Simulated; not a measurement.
# Mg started on a H site next to a Li vacancy in rocksalt LiH, 63 atoms, charge +1

Level of theory: DFT, PBEsol, PAW, plane waves.

Command:

```sh
dft run in.yaml --threads 8 --pin off --max-ram 13300MiB --runs-dir r --events-out ev --progress --plain
```

The input less its lattice and atoms (starting moments on atoms near the defect: 1 μB in all):

```yaml
crystal:
  symmetry: { detect: false }
kpoints:
  mp_grid: { grid: [1, 1, 1], shift: [0.25, 0.25, 0.25] }
hamiltonian:
  xc: pbesol
total_charge: 1
magnetization:
  spin_polarized: true
scf:
  occupations: { method: fermi_dirac, width: 0.01 }
relax:
  f_tol: 0.03
  max_steps: 80
  escape_saddle: false
  adjacent_minimum: "off"
output:
  forces: true
  eigenvalues: true
  populations: true
  charged_corrections: { epsilon: 12.9 }
  write_density: true
  write_potential: true
  elf: true
  volumetric_format: npy
```

Start:

```
H Mg Li
1.0
     7.95994    0.00000    0.00000
     0.00000    7.95994    0.00000
     0.00000    0.00000    7.95994
H Mg Li
31 1 31
Direct
  0.25002 0.00017 0.00203
  0.25387 0.00248 0.49940
  0.25314 0.49804 0.99778
  0.75055 0.00128 0.00020
  0.74992 0.99982 0.49747
  0.75068 0.50164 0.00460
  0.74865 0.49597 0.49778
  0.99900 0.24913 0.99470
  0.00014 0.25257 0.50084
  0.99401 0.75087 0.99732
  0.99923 0.74823 0.50004
  0.49973 0.25347 0.00171
  0.49666 0.24637 0.49808
  0.50176 0.75047 0.00260
  0.50030 0.74718 0.49669
  0.99847 0.00095 0.25163
  0.00032 0.00222 0.74817
  0.99667 0.49976 0.24599
  0.99902 0.49909 0.74693
  0.50107 0.00163 0.24524
  0.49614 0.00198 0.74668
  0.50316 0.49817 0.25137
  0.50352 0.49698 0.75341
  0.25273 0.25160 0.24516
  0.25068 0.24579 0.74945
  0.25067 0.74802 0.24977
  0.24645 0.75052 0.74875
  0.75100 0.24857 0.25036
  0.75257 0.25029 0.75361
  0.74739 0.75094 0.25093
  0.75014 0.74784 0.75151
  0.25095 0.49805 0.50099
  0.00207 0.99926 0.99652
  0.00113 0.99557 0.49987
  0.99990 0.49924 0.99915
  0.50164 0.00117 0.00073
  0.50092 0.00162 0.50103
  0.49878 0.50281 0.00272
  0.49761 0.50051 0.49739
  0.24708 0.24407 0.00004
  0.25239 0.25056 0.49696
  0.24822 0.75033 0.99806
  0.25430 0.74492 0.49900
  0.74912 0.25333 0.00113
  0.75411 0.25061 0.49721
  0.75163 0.75046 0.00206
  0.74912 0.75085 0.49835
  0.24870 0.00051 0.25267
  0.24826 0.99943 0.75081
  0.24951 0.50319 0.25201
  0.24919 0.50290 0.75103
  0.74979 0.00151 0.24953
  0.74917 0.99832 0.75313
  0.74746 0.50001 0.25074
  0.75118 0.49621 0.74926
  0.00122 0.25370 0.24677
  0.99753 0.25079 0.74953
  0.00024 0.75187 0.25051
  0.00270 0.74974 0.74918
  0.49867 0.24994 0.24774
  0.50588 0.24812 0.75118
  0.49677 0.74941 0.24967
  0.50166 0.75292 0.74670
```

Steps:

```
 step  energy less the first (eV)  largest force component (eV/Å)
start                       0.000                           4.246
    1                      -3.050                           2.998
    2                      -4.727                           2.307
    3                      -5.305                           2.292
    4                      -5.863                           2.275
    5                      -6.404                           2.106
    6                      -6.939                           1.905
    7                      -7.397                           1.485
    8                      -7.763                           1.243
    9                      -8.046                           0.873
   10                      -8.221                           0.362
   11                      -8.242                           0.007
   12                      -8.242                           0.007
```

A structure on the way, about -6.94 eV from the start:

```xyz
63
Lattice="7.9599 0.0000 0.0000 0.0000 7.9599 0.0000 0.0000 0.0000 7.9599" Properties=species:S:1:pos:R:3 pbc="T T T"
H     1.9932    0.0015    7.9563
H     2.0086    7.9528    3.9728
H     2.0084    3.9839    0.0015
H     5.9772    0.0002    7.9548
H     5.9894    0.0001    3.9754
H     5.9862    3.9803    7.9563
H     5.9037    3.9767    3.9760
H     0.0257    2.0052    7.9536
H     0.1494    2.0309    3.9768
H     0.0214    5.9576    7.9555
H     0.1469    5.9277    3.9749
H     3.9688    2.0011    7.9563
H     3.9003    2.0298    3.9751
H     3.9659    5.9588    7.9568
H     3.9171    5.9298    3.9757
H     0.0248    7.9590    2.0017
H     0.0251    0.0031    5.9493
H     0.1374    3.9823    2.0158
H     0.1465    3.9781    5.9283
H     3.9669    0.0010    1.9960
H     3.9678    0.0014    5.9526
H     3.9150    3.9782    2.0220
H     3.9140    3.9758    5.9297
H     1.9816    2.0609    2.0539
H     1.9816    2.0654    5.8909
H     1.9817    5.8989    2.0550
H     1.9810    5.8979    5.8996
H     5.9942    2.0062    2.0044
H     5.9959    2.0075    5.9506
H     5.9917    5.9552    2.0041
H     5.9899    5.9513    5.9470
Mg    0.9360    3.9640    3.9878
Li    7.9562    7.9596    7.9544
Li    7.9352    7.9515    3.9748
Li    7.9289    3.9809    7.9596
Li    3.9961    0.0000    7.9598
Li    4.0396    0.0025    3.9765
Li    4.0371    3.9821    7.9595
Li    4.0847    3.9756    3.9756
Li    1.9936    1.9513    0.0016
Li    2.0424    1.6807    3.9727
Li    1.9919    6.0091    7.9585
Li    2.0459    6.2575    3.9754
Li    5.9784    1.9944    7.9567
Li    6.0146    2.0372    3.9742
Li    5.9806    5.9673    7.9573
Li    6.0015    5.9226    3.9744
Li    1.9919    7.9540    1.9509
Li    1.9951    7.9583    6.0021
Li    2.0393    3.9852    1.6922
Li    2.0421    3.9799    6.2759
Li    5.9796    0.0010    1.9897
Li    5.9814    7.9589    5.9642
Li    5.9980    3.9808    2.0302
Li    6.0026    3.9782    5.9185
Li    0.0184    2.0073    1.9968
Li    0.0194    2.0027    5.9560
Li    0.0165    5.9540    2.0014
Li    0.0202    5.9524    5.9494
Li    3.9788    2.0112    2.0055
Li    3.9848    2.0100    5.9485
Li    3.9808    5.9504    2.0076
Li    3.9855    5.9508    5.9473
```

End:

```xyz
63
Lattice="7.9599 0.0000 0.0000 0.0000 7.9599 0.0000 0.0000 0.0000 7.9599" Properties=species:S:1:pos:R:3 pbc="T T T"
H     2.0170    7.9585    7.9558
H     2.0120    7.9590    3.9761
H     2.0119    3.9788    7.9561
H     6.0044    7.9598    7.9570
H     6.0078    7.9590    3.9768
H     6.0079    3.9796    7.9562
H     6.0375    3.9810    3.9783
H     0.0331    1.9985    7.9568
H     0.0316    2.0103    3.9794
H     0.0319    5.9604    7.9563
H     0.0337    5.9451    3.9759
H     4.0069    1.9958    7.9569
H     4.0062    2.0017    3.9764
H     4.0057    5.9618    7.9564
H     4.0071    5.9584    3.9754
H     0.0331    7.9595    1.9957
H     0.0318    7.9590    5.9577
H     0.0319    3.9817    2.0074
H     0.0335    3.9783    5.9424
H     4.0068    7.9598    1.9930
H     4.0058    7.9593    5.9590
H     4.0063    3.9793    1.9988
H     4.0071    3.9783    5.9557
H     2.0124    2.0060    2.0031
H     2.0100    2.0065    5.9476
H     2.0100    5.9504    2.0037
H     2.0074    5.9517    5.9489
H     6.0126    2.0052    2.0024
H     6.0111    2.0033    5.9534
H     6.0112    5.9561    2.0005
H     6.0112    5.9545    5.9518
Mg    0.0434    3.9786    3.9758
Li    0.0271    7.9592    7.9564
Li    0.0199    7.9597    3.9770
Li    0.0200    3.9798    7.9569
Li    4.0127    7.9591    7.9563
Li    4.0237    7.9594    3.9759
Li    4.0238    3.9787    7.9567
Li    4.0500    3.9787    3.9759
Li    2.0293    1.9718    7.9563
Li    2.0682    1.8899    3.9767
Li    2.0280    5.9865    7.9567
Li    2.0670    6.0695    3.9769
Li    5.9922    1.9796    7.9559
Li    5.9590    1.9387    3.9765
Li    5.9921    5.9787    7.9562
Li    5.9586    6.0193    3.9758
Li    2.0292    7.9591    1.9690
Li    2.0280    7.9595    5.9837
Li    2.0682    3.9795    1.8868
Li    2.0670    3.9796    6.0665
Li    5.9922    7.9587    1.9768
Li    5.9920    7.9590    5.9759
Li    5.9589    3.9793    1.9359
Li    5.9586    3.9786    6.0166
Li    0.0367    1.9470    1.9441
Li    0.0357    1.9463    6.0098
Li    0.0357    6.0126    1.9435
Li    0.0350    6.0118    6.0090
Li    4.0066    1.9869    1.9841
Li    4.0064    1.9863    5.9682
Li    4.0063    5.9710    1.9835
Li    4.0065    5.9703    5.9675
```

The calculation finished and met its thresholds.

Time: 58 s of wall time on 8 threads of a Platinum 8259CL processor, on a host shared with other runs; peak host memory 1.1 GiB.

(1) How much energy did the relaxation gain, and which atom moved most?

The moment started at 1 μB and ended at 1.0 μB; no other spin state is shown. The one k point has no symmetry partners, which can distort the end along one axis.

Answers

(1) 8.24 eV in 12 steps, from a start with small random displacements; atom 32 (Mg) moved 1.95 Å, the median atom 0.05 Å (drift of the whole cell removed).

Hardware used: 8 threads of Intel Xeon Platinum 8259CL. The machine was shared, and the program was a development build.
